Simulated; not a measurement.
Trial structure of FePt2, not yet relaxed:

```
CELL_PARAMETERS angstrom
-1.53654 1.53654 4.60963
1.53654 -1.53654 4.60963
1.53654 1.53654 -4.60963
ATOMIC_POSITIONS crystal
Fe 0.50000 0.50000 0.00000
Pt 0.83333 0.83333 0.00000
Pt 0.16667 0.16667 0.00000
```

Theory: DFT PBE, scalar-relativistic, plane waves, PAW. Plane waves to 420 eV, a k mesh through Γ of 8×8×8 on the computed 3-atom cell and Gaussian smearing (0.10 eV); collinear spin from starting moments 4.0 0.0 0.0 μB.

Formation energies are uncorrected and refer to the elements' standard structures at the same level.

Task: How far from equilibrium is it?

Result: The pressure is 7.4 GPa (the mean over three directions, positive in compression), the largest force is 2.12 eV/Å, and the energy is +0.02 eV/atom against the elements. The shortest distance is 2.66 Å.

Task: Is it a good guess?

Result: A rough one: relaxing gains about 0.24 eV/atom (the start's value is from the coarse mesh, so the gain is rough) in 22 ionic steps and ends at −0.22 eV/atom on the finer mesh. The symmetry stays I4/mmm (No. 139). The volume per atom stays near 14.6 Å³. The shortest distance goes from 2.66 Å (Fe–Pt and Pt–Pt) to 2.66 Å (Fe–Pt). The ratio c/a of the conventional cell changes by a factor of 1.39. Conventional cell: a = 2.756 Å, c = 11.509 Å. Around Fe lie 8 Pt at 2.66 Å and 4 Fe at 2.76 Å; around Pt lie 4 Fe at 2.66 Å and 8 Pt at 2.76–2.89 Å.

The last run used collinear spin, a 24×24×24 mesh for its 3-atom cell and Gaussian smearing of 0.10 eV. These runs have no spin–orbit coupling, which can matter for Pt. Another magnetic order may lie lower. The relaxation can't lower the symmetry of the start, and the grade says only how near the guess is to its own end. A later test with randomly moved atoms came back to the same energy, though modes that don't fit the test's cell weren't probed.

Wall times with 3 atoms in the input, where recorded: PBE single point, 14 s; PBE cell relaxation (2 runs), 2.1 to 12 min each. They ran on 4 threads of Intel Xeon at 2.5 GHz (Skylake/Cascade Lake). Launch command: `dft run input.yaml --threads 4 --pin off --max-ram 8192MiB --backend cpu --events-out ev --progress --plain --runs-dir out`. Each time covers all that its run computed. The hosts were shared with other jobs. The program was a development build.
